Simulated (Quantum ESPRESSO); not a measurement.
# 2H-WS2, layer by layer, part 3 of 8

Aim: screening, gap and ionisation potential of 2H-WS2 against the number of layers.

Quantum ESPRESSO 7.5; plane-wave DFT, PBE, GBRV ultrasoft pseudopotentials.

So far. Step 2 (Variable-cell relaxation, 1 layer):  The last row is no step: it is a fresh SCF in the final cell with a new plane-wave basis, +1 meV from the row before. Step 3 (SCF with pw.x, 1 layer: no field): The run needed 12 iterations to bring the estimated error under 1e-09 Ry; the largest force on any atom, held or free, is 0.11 eV/Å.

## Step 6: Ground state, 1 layer: field −0.1 V/Å

The field is reversed. With a mirror plane this checks symmetry and convergence alone; for a polar sheet it tests linearity.

The input, n1.f2.in:

```
&control
  prefix = 'n1.f2'
  outdir = './out'
  pseudo_dir = './pseudo'
  calculation = 'scf'
  tprnfor = .true.
  tefield = .true.
  dipfield = .true.
/
&system
  ibrav = 0
  nat = 3
  ntyp = 2
  ecutwfc = 40
  ecutrho = 200
  occupations = 'smearing'
  smearing = 'fd'
  degauss = 0.004
  edir = 3
  emaxpos = 0.97
  eopreg = 0.04
  eamp = -0.00194469
  nbnd = 17
/
&electrons
  conv_thr = 1e-09
  mixing_beta = 0.4
  electron_maxstep = 120
  mixing_mode = 'plain'
  startingpot = 'file'
/
ATOMIC_SPECIES
  S   32.0600  s_pbe_v1.4.uspp.F.UPF
  W   183.8400  w_pbe_v1.2.uspp.F.UPF
CELL_PARAMETERS angstrom
  3.15954537600000 0.00000000000000 0.00000000000000
  -1.57977268800000 2.73624656000000 0.00000000000000
  0.00000000000000 0.00000000000000 20.47562023200000
ATOMIC_POSITIONS crystal
  S   0.333333333300 0.666666666700 0.422975090900
  W   0.000000000000 0.000000000000 0.500000000000
  S   0.333333333300 0.666666666700 0.577024909100
K_POINTS automatic
  12 12 1 0 0 0
```

Launch:

```console
cp -r out/n1.f0.save out/n1.f2.save
OMP_NUM_THREADS=1 mpirun -n 4 pw.x -nk 4 -in n1.f2.in > n1.f2.out
```

The program printed:

```text
[banner, memory and clock lines left out]
Program PWSCF v.7.5 starts
[citation notice left out]

[...]
bravais-lattice index     =            0
     lattice parameter (alat)  =       5.9707  a.u.
     unit-cell volume          =    1194.5752 (a.u.)^3
     number of atoms/cell      =            3
     number of atomic types    =            2
     number of electrons       =        26.00
     number of Kohn-Sham states=           17
     kinetic-energy cutoff     =      40.0000  Ry
     charge density cutoff     =     200.0000  Ry
     scf convergence threshold =      1.0E-09
     mixing beta               =       0.4000
     number of iterations used =            8  plain     mixing
     Exchange-correlation= SLA  PW   PBE  PBE
                           (   1   4   3   4   0   0   0)

[...]
PseudoPot. # 1 for S  read from file:
     ./pseudo/s_pbe_v1.4.uspp.F.UPF
     Pseudo is Ultrasoft + core correction, Zval =  6.0
     Generated by new atomic code, or converted to UPF format
     Using radial grid of  907 points,  6 beta functions with:
                l(1) =   0
                l(2) =   0
                l(3) =   1
                l(4) =   1
                l(5) =   2
                l(6) =   2
     Q(r) pseudized with  8 coefficients,  rinner =    1.300   1.300   1.300
                                                       1.300   1.300

     PseudoPot. # 2 for W  read from file:
     ./pseudo/w_pbe_v1.2.uspp.F.UPF
     Pseudo is Ultrasoft + core correction, Zval = 14.0
     Generated by new atomic code, or converted to UPF format
     Using radial grid of  923 points,  8 beta functions with:
                l(1) =   0
                l(2) =   0
                l(3) =   0
                l(4) =   1
                l(5) =   1
                l(6) =   2
                l(7) =   2
                l(8) =   3
     Q(r) pseudized with  6 coefficients,  rinner =    1.350   1.350   1.350
                                                       1.350   1.350   1.350
                                                       1.350

     atomic species   valence    mass     pseudopotential
     S                 6.00    32.06000     S ( 1.00)
     W                14.00   183.84000     W ( 1.00)

     No symmetry found

[...]
number of k points=    74  Fermi-Dirac smearing, width (Ry)=  0.0040
[...]
Dense  grid:    57229 G-vectors     FFT dimensions: (  27,  27, 180)

     Smooth grid:    40667 G-vectors     FFT dimensions: (  25,  25, 160)

     The initial density is read from file :
     ./out/n1.f2.save/charge-density

     negative rho (up, down):  6.887E-02 0.000E+00

     Adding external electric field

     Computed dipole along edir(3) :
        Dipole                0.0000 Ry au,          0.0001 Debye
        Dipole field          0.0000 Ry au,

        E field amplitude [Ha a.u.]: -1.9447E-03
        Potential amp.       -0.1445 Ry
        Total length         37.1456 bohr

     Starting wfcs are   21 randomized atomic wfcs

     per-process dynamical memory:    66.9 Mb

     Self-consistent Calculation

     iteration #  1     ecut=    40.00 Ry     beta= 0.40
     Davidson diagonalization with overlap
     ethr =  1.00E-05,  avg # of iterations = 10.4

     negative rho (up, down):  6.893E-02 0.000E+00

     Adding external electric field

     Computed dipole along edir(3) :
        Dipole               -0.1584 Ry au,         -0.4026 Debye
        Dipole field         -0.0017 Ry au,

        E field amplitude [Ha a.u.]: -1.9447E-03
        Potential amp.       -0.0207 Ry
        Total length         37.1456 bohr

     total energy              =    -207.51051336 Ry
     estimated scf accuracy    <       0.00718840 Ry

     iteration #  2     ecut=    40.00 Ry     beta= 0.40
[...]
negative rho (up, down):  6.894E-02 0.000E+00

[...]
Dipole               -0.0444 Ry au,         -0.1129 Debye
[...]
E field amplitude [Ha a.u.]: -1.9447E-03
[...]
total energy              =    -207.50849051 Ry
     estimated scf accuracy    <       0.07052900 Ry

     iteration #  3     ecut=    40.00 Ry     beta= 0.40
[...]
negative rho (up, down):  6.893E-02 0.000E+00

[...]
Dipole               -0.0427 Ry au,         -0.1084 Debye
[...]
E field amplitude [Ha a.u.]: -1.9447E-03
[...]
total energy              =    -207.51432052 Ry
     estimated scf accuracy    <       0.00006181 Ry

     iteration #  4     ecut=    40.00 Ry     beta= 0.40
[...]
negative rho (up, down):  6.892E-02 0.000E+00

[...]
Dipole               -0.0456 Ry au,         -0.1160 Debye
[...]
E field amplitude [Ha a.u.]: -1.9447E-03
[...]
total energy              =    -207.51437452 Ry
     estimated scf accuracy    <       0.00002503 Ry

     iteration #  5     ecut=    40.00 Ry     beta= 0.40
[...]
negative rho (up, down):  6.891E-02 0.000E+00

[...]
Dipole               -0.0460 Ry au,         -0.1169 Debye
[...]
E field amplitude [Ha a.u.]: -1.9447E-03
[...]
total energy              =    -207.51437692 Ry
     estimated scf accuracy    <       0.00000064 Ry

     iteration #  6     ecut=    40.00 Ry     beta= 0.40
[...]
negative rho (up, down):  6.889E-02 0.000E+00

[...]
Dipole               -0.0460 Ry au,         -0.1169 Debye
[...]
E field amplitude [Ha a.u.]: -1.9447E-03
[...]
total energy              =    -207.51437744 Ry
     estimated scf accuracy    <       0.00000010 Ry

     iteration #  7     ecut=    40.00 Ry     beta= 0.40
[...]
negative rho (up, down):  6.887E-02 0.000E+00

[...]
Dipole               -0.0462 Ry au,         -0.1174 Debye
[...]
E field amplitude [Ha a.u.]: -1.9447E-03
[...]
total energy              =    -207.51437745 Ry
     estimated scf accuracy    <       0.00000003 Ry

     iteration #  8     ecut=    40.00 Ry     beta= 0.40
[...]
negative rho (up, down):  6.887E-02 0.000E+00

[...]
Dipole               -0.0462 Ry au,         -0.1174 Debye
[...]
E field amplitude [Ha a.u.]: -1.9447E-03
[...]
total energy              =    -207.51437745 Ry
     estimated scf accuracy    <          1.7E-09 Ry

     iteration #  9     ecut=    40.00 Ry     beta= 0.40
[...]
negative rho (up, down):  6.887E-02 0.000E+00

[...]
Dipole               -0.0462 Ry au,         -0.1174 Debye
[...]
E field amplitude [Ha a.u.]: -1.9447E-03
[...]
total energy              =    -207.51437745 Ry
     estimated scf accuracy    <          1.9E-09 Ry

     iteration # 10     ecut=    40.00 Ry     beta= 0.40
[...]
negative rho (up, down):  6.887E-02 0.000E+00

[...]
Dipole               -0.0462 Ry au,         -0.1174 Debye
[...]
E field amplitude [Ha a.u.]: -1.9447E-03
[...]
End of self-consistent calculation

          k = 0.0000 0.0000 0.0000 (  5033 PWs)   bands (ev):

   -74.6669 -38.9196 -38.7409 -38.7409 -15.4755 -13.8459  -7.0711  -3.4519
    -3.4519  -2.8435  -2.2057  -2.2057  -0.7805   2.2935   2.2935   2.4226
     2.4226

          k = 0.0000 0.0962 0.0000 (  5041 PWs)   bands (ev):

   -74.6656 -38.9153 -38.7655 -38.7466 -15.3582 -13.8017  -6.9300  -3.7569
    -3.3368  -3.2086  -2.3907  -2.0506  -0.8294   2.1245   2.1924   2.3185
     2.5098

[...]
the Fermi energy is     0.3021 ev

!    total energy              =    -207.51437745 Ry
     estimated scf accuracy    <          1.7E-11 Ry
     smearing contrib. (-TS)   =      -0.00000000 Ry
     internal energy E=F+TS    =    -207.51437745 Ry

     The total energy is F=E-TS. E is the sum of the following terms:
     one-electron contribution =   -1161.79202887 Ry
     hartree contribution      =     580.54223203 Ry
     xc contribution           =     -58.21087279 Ry
     ewald contribution        =     431.94644937 Ry
     electric field correction =      -0.00015720 Ry

     convergence has been achieved in  10 iterations

     negative rho (up, down):  6.887E-02 0.000E+00

     Forces acting on atoms (cartesian axes, Ry/au):

     atom    1 type  1   force =    -0.00000002   -0.00000000   -0.00431626
     atom    2 type  2   force =     0.00000002   -0.00000000    0.00018748
     atom    3 type  1   force =    -0.00000000    0.00000001    0.00412878

     Total force =     0.005976     Total SCF correction =     0.000010

[...]
```

Wall time 34 s (4 MPI ranks of Arm Neoverse V1, shared host); peak memory 0.43 GiB.

This step gave:

```
Fermi energy                         : 0.3021 eV
dipole along the normal              : -0.02444 e·Å
valence top, on the run's zero       : -0.6416 eV
conduction bottom, on the run's zero : 1.280 eV
```

## Step 7: Electrostatic potential, 1 layer

The input, n1.f1.pot.in:

```
&inputpp
  prefix = 'n1.f1'
  outdir = './out'
  filplot = 'n1.f1.pot.dat'
  plot_num = 11
/
```

Launch:

```console
OMP_NUM_THREADS=1 mpirun -n 4 pp.x -in n1.f1.pot.in > n1.f1.pot.out
```

Elapsed: 1.1 s, on 4 MPI ranks; peak memory 0.13 GiB.

Read from the output:

- slope of the potential above: 0.1000 eV/Å
- upper vacuum line continued to the top atoms, over the valence top: 5.581 eV
- slope of the potential below: 0.09996 eV/Å
- lower vacuum line continued to the bottom atoms, over the valence top: 5.777 eV

The slope in the vacuum is 0.100 eV/Å for an applied 0.10 V/Å, as it should be.

(Continued in part 4 of 8.)

[Logs are printed without paths, hosts, clocks, repeated set-up lines and the standing remarks that a program may print on its own settings, such as how far it seeks lower states.]

[Hosts, paths, dates, database ids (printed as entryN), source tags and the programs' standing remarks are cut or masked in the printed files.]

[Maps of the electrostatic potential energy from the unnamed code leave out the sawtooth potential of an applied field or a dipole correction, so their vacuum need not be flat; planar profiles and work functions include it.]
